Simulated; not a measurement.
# A Ga vacancy and an Sb vacancy, 6.66 Å apart on the ideal sites in zincblende GaSb, 62 atoms, charge 0

Method: DFT, PBEsol, PAW, plane waves.

Command:

```sh
dft run in.yaml --threads 8 --pin off --max-ram 118750MiB --runs-dir r --events-out ev --progress --plain --backend cuda --devices 0, --max-vram 170GiB
```

The input less its lattice and atoms:

```yaml
crystal:
  symmetry: { detect: false }
kpoints:
  mp_grid: { grid: [1, 1, 1], shift: [0.25, 0.25, 0.25] }
hamiltonian:
  xc: pbesol
scf:
  occupations: { method: fermi_dirac, width: 0.01 }
relax:
  f_tol: 0.03
  max_steps: 80
  escape_saddle: false
  adjacent_minimum: "off"
output:
  forces: true
  eigenvalues: true
  populations: true
```

Start:

```
Ga Sb
1.0
    12.22679    0.00000    0.00000
     0.00000   12.22679    0.00000
     0.00000    0.00000   12.22679
Ga Sb
31 31
Direct
  0.99917 0.99948 0.99991
  0.99935 0.00050 0.50086
  0.00106 0.49902 0.99904
  0.00049 0.49839 0.50010
  0.49946 0.99967 0.00110
  0.50304 0.00222 0.50168
  0.50099 0.50124 0.00018
  0.24865 0.24706 0.99860
  0.24989 0.24879 0.49970
  0.25167 0.74907 0.99904
  0.25021 0.74609 0.49827
  0.74517 0.25247 0.00065
  0.74967 0.25319 0.50296
  0.74968 0.75163 0.99854
  0.74804 0.74922 0.50167
  0.25072 0.00143 0.25003
  0.25018 0.99993 0.75201
  0.24899 0.49914 0.25071
  0.25038 0.49920 0.74930
  0.75253 0.00143 0.25068
  0.74924 0.00030 0.74801
  0.75214 0.49874 0.24990
  0.74999 0.50172 0.74959
  0.00060 0.24886 0.25070
  0.00007 0.24948 0.75016
  0.00455 0.74796 0.25252
  0.99650 0.75027 0.75148
  0.49914 0.25042 0.25181
  0.49916 0.25200 0.75053
  0.49619 0.75299 0.24958
  0.49966 0.74740 0.75011
  0.12689 0.12385 0.12229
  0.12315 0.62482 0.12563
  0.12530 0.62598 0.62616
  0.62454 0.12606 0.12456
  0.62616 0.12510 0.62722
  0.62505 0.62579 0.12313
  0.62564 0.62421 0.62569
  0.37624 0.37396 0.12374
  0.37403 0.37398 0.62353
  0.37672 0.87350 0.12407
  0.37455 0.87720 0.62508
  0.87567 0.37517 0.12647
  0.87704 0.37482 0.62586
  0.87475 0.86953 0.12694
  0.87298 0.87520 0.62472
  0.37407 0.12795 0.37392
  0.37583 0.12761 0.87265
  0.37481 0.62469 0.37437
  0.37290 0.62468 0.87302
  0.87581 0.12365 0.37469
  0.87459 0.12492 0.87422
  0.87471 0.62627 0.37437
  0.87537 0.62423 0.87563
  0.12506 0.37375 0.37483
  0.12396 0.37705 0.87345
  0.12726 0.87402 0.37725
  0.12529 0.87306 0.87376
  0.62868 0.37737 0.37330
  0.62628 0.37278 0.87769
  0.62451 0.87360 0.37503
  0.62609 0.87845 0.87567
```

Steps:

```csv
step,energy less the first (eV),largest force component (eV/Å)
start,0.000,0.645
1,-0.587,0.272
2,-0.853,0.162
3,-0.984,0.181
4,-1.034,0.095
5,-1.054,0.037
6,-1.057,0.038
7,-1.060,0.036
8,-1.072,0.065
9,-1.097,0.095
10,-1.124,0.107
11,-1.139,0.162
12,-1.165,0.050
13,-1.169,0.047
14,-1.172,0.030
15,-1.173,0.021
```

A structure on the way, about -0.85 eV from the start:

```
Ga Sb
1.0
    12.22679    0.00000    0.00000
     0.00000   12.22679    0.00000
     0.00000    0.00000   12.22679
Ga Sb
31 31
Direct
  0.99971 0.99933 0.00149
  0.99657 0.99643 0.50008
  0.00030 0.50134 0.99971
  0.00061 0.49985 0.49995
  0.50157 0.00082 0.99951
  0.50010 0.00118 0.49960
  0.49939 0.50018 0.99966
  0.25065 0.25137 0.99990
  0.24704 0.24721 0.51311
  0.25095 0.74890 0.99891
  0.25705 0.74446 0.50145
  0.74957 0.25134 0.99934
  0.74521 0.25696 0.50118
  0.74945 0.75003 0.99893
  0.74469 0.74478 0.50328
  0.25347 0.00132 0.25043
  0.24500 0.00582 0.74431
  0.25566 0.50243 0.25485
  0.25418 0.49423 0.74650
  0.74991 0.99881 0.25258
  0.74892 0.00142 0.75127
  0.74751 0.49915 0.25229
  0.74387 0.50655 0.74455
  0.00180 0.25213 0.25054
  0.00739 0.24227 0.74287
  0.00000 0.75007 0.25348
  0.00034 0.74863 0.75100
  0.50367 0.25593 0.25600
  0.49464 0.25546 0.74659
  0.49787 0.74662 0.25315
  0.50725 0.74405 0.74452
  0.12549 0.12515 0.12536
  0.12576 0.62450 0.12781
  0.12662 0.62374 0.62532
  0.62503 0.12564 0.12796
  0.62381 0.12765 0.62527
  0.62493 0.62563 0.12500
  0.60898 0.60856 0.60336
  0.37537 0.37453 0.12679
  0.38120 0.38180 0.60978
  0.37508 0.87486 0.12424
  0.37509 0.87651 0.62607
  0.87532 0.37504 0.12461
  0.87730 0.37446 0.62708
  0.87510 0.87448 0.12555
  0.87374 0.87408 0.62725
  0.37313 0.12795 0.37891
  0.37413 0.12609 0.87341
  0.38785 0.61452 0.38471
  0.37563 0.62469 0.87175
  0.87427 0.13030 0.37621
  0.87725 0.12504 0.87379
  0.87409 0.62496 0.37667
  0.87346 0.62304 0.87344
  0.12779 0.37276 0.37864
  0.12527 0.37320 0.87286
  0.13116 0.87484 0.37620
  0.12469 0.87701 0.87321
  0.61614 0.38857 0.38472
  0.62457 0.37624 0.87228
  0.62487 0.87366 0.37625
  0.62299 0.87388 0.87287
```

End:

```
Ga Sb
1.0
    12.22679    0.00000    0.00000
     0.00000   12.22679    0.00000
     0.00000    0.00000   12.22679
Ga Sb
31 31
Direct
  0.99601 0.99607 0.00427
  0.97113 0.97131 0.47481
  0.99862 0.49870 0.99564
  0.99930 0.49622 0.50832
  0.49871 0.99848 0.99584
  0.49658 0.99927 0.50819
  0.50138 0.50114 0.00128
  0.25841 0.25863 0.00081
  0.28088 0.28062 0.48893
  0.24986 0.75519 0.99900
  0.25820 0.75147 0.50083
  0.75527 0.24973 0.99912
  0.75151 0.25844 0.50122
  0.74751 0.74749 0.99753
  0.73875 0.73857 0.50402
  0.25096 0.00667 0.24956
  0.21380 0.03787 0.73899
  0.25821 0.51295 0.25675
  0.25200 0.50253 0.75118
  0.74516 0.99718 0.25019
  0.74980 0.00241 0.75392
  0.74551 0.49529 0.25597
  0.74599 0.50061 0.73706
  0.00669 0.25113 0.24952
  0.03857 0.21264 0.73898
  0.99732 0.74478 0.24999
  0.00258 0.74975 0.75377
  0.51307 0.25779 0.25664
  0.50259 0.25182 0.75129
  0.49531 0.74555 0.25580
  0.50073 0.74577 0.73699
  0.12653 0.12654 0.12043
  0.12517 0.62371 0.12229
  0.12650 0.62729 0.62555
  0.62401 0.12486 0.12237
  0.62744 0.12643 0.62568
  0.62504 0.62491 0.12873
  0.59222 0.59203 0.59516
  0.37886 0.37863 0.13302
  0.39675 0.39648 0.62748
  0.37470 0.87576 0.12792
  0.35818 0.88965 0.63511
  0.87582 0.37480 0.12787
  0.88995 0.35788 0.63559
  0.87023 0.87003 0.12796
  0.86592 0.86589 0.62986
  0.38047 0.12680 0.37587
  0.36928 0.12488 0.87110
  0.38994 0.61640 0.39595
  0.37615 0.62799 0.87601
  0.87034 0.12908 0.37117
  0.88252 0.12495 0.87340
  0.87275 0.61931 0.38023
  0.87068 0.62103 0.86999
  0.12703 0.38036 0.37593
  0.12483 0.36913 0.87073
  0.12878 0.87031 0.37106
  0.12497 0.88256 0.87337
  0.61627 0.38969 0.39595
  0.62822 0.37596 0.87603
  0.61956 0.87255 0.38015
  0.62095 0.87058 0.87002
```

The run converged.

Time: 17 s of wall time on one NVIDIA GB200 with 8 processor threads, on a host shared with other runs; peak host memory 2.1 GiB.

Task: How much energy did the relaxation gain, and which atom moved most?

Result: 1.17 eV in 15 steps, from a start with small random displacements; atom 38 (Sb) moved 0.68 Å, the median atom 0.10 Å (drift of the whole cell removed).

The run had no spin, and a state with a moment may lie lower. The one k point has no symmetry partners, which can distort the end along one axis.
